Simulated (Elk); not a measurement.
**A metal with nuclear charge 72.00 (Hf)**

Elk 11.2.3 (with local patches), all-electron APW+lo, PBE, scalar-relativistic bands, R·Kmax = 7.5, lmax = 8, energies extrapolated to zero smearing, Fermi–Dirac smearing of 0.082 eV, spheres of 2.60 bohr, meshes bcc 15×15×15, fcc 15×15×15, hcp 14×14×8; all structures at 22.56 Å³/atom, hcp at c/a = 1.62. For eight real non-magnetic metals such differences agreed with a second LAPW code within 2 meV/atom on the same meshes, but the meshes themselves leave up to 10 meV/atom. N(EF) comes from the interpolated density of states. The volume was set, not relaxed.

(1) Which structure is lowest at this volume?

## Answers

(1) hcp, 66 meV/atom below fcc:

| structure | E − E(bcc, no spin) (meV/atom) | N(EF), interpolated DOS (states/eV/atom) |
| --- | --- | --- |
| bcc | 0.0 | 1.99 |
| fcc | -110.5 | 1.53 |
| hcp | -176.9 | 0.88 |

Timing: 3 timed runs behind this took 21 to 54 s of wall time each, on one thread of Intel Xeon Platinum 8488C (Sapphire Rapids). Launch command: `OMP_NUM_THREADS=1 elk`. The hosts were shared with other jobs, which can slow a run.
